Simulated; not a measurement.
# LaCuAsO: reading a single point

```xyz
8
Lattice="4.1065 0.0000 0.0000 0.0000 4.1065 0.0000 0.0000 0.0000 8.8951" Properties=species:S:1:pos:R:3 pbc="T T T"
La    1.0266    1.0266    1.2590
La    3.0799    3.0799    7.6361
Cu    3.0799    1.0266    4.4475
Cu    1.0266    3.0799    4.4475
As    1.0266    1.0266    5.7925
As    3.0799    3.0799    3.1026
O     3.0799    1.0266    0.0000
O     1.0266    3.0799    0.0000
```

Level: PBEsol, non-collinear spin; 420 eV; 7×7×4 Γ-centred mesh; fermi-dirac occupations (width 0.1 eV); the program, fixed geometry.

The state carries no moments; the state need not be the lowest.

Formation energy: -1.76 eV an atom against the elements' usual phases (free molecules for gases, crystals otherwise, with no correction for O₂ or N₂), so it is bound against them; other compounds may still compete. Relaxing would lower it.
Stress: The pressure is -6.3 GPa (compression positive), so with the atoms held at these fractions the cell would first shrink.
Electronic structure: It is a metal, with about 3.7 states/eV a cell as the mean within 0.25 eV of the Fermi level, mostly As p (58 %) and Cu d (21 %).
Forces: The largest is on La1 (and as large on other atoms): 0.67 eV/Å, components (0.00, 0.00, -0.67). It makes 58° with the line to a nearest neighbour, O7 at 2.41 Å.

Origin: a known structure type with other elements, at an estimated volume, so it need not be a known compound. Caveats: f levels without a U or exact exchange are poorly placed.

The run behind this (8 atoms in its input) needed 2.1 min of wall time on 4 threads (processor not recorded). The program was a development build.
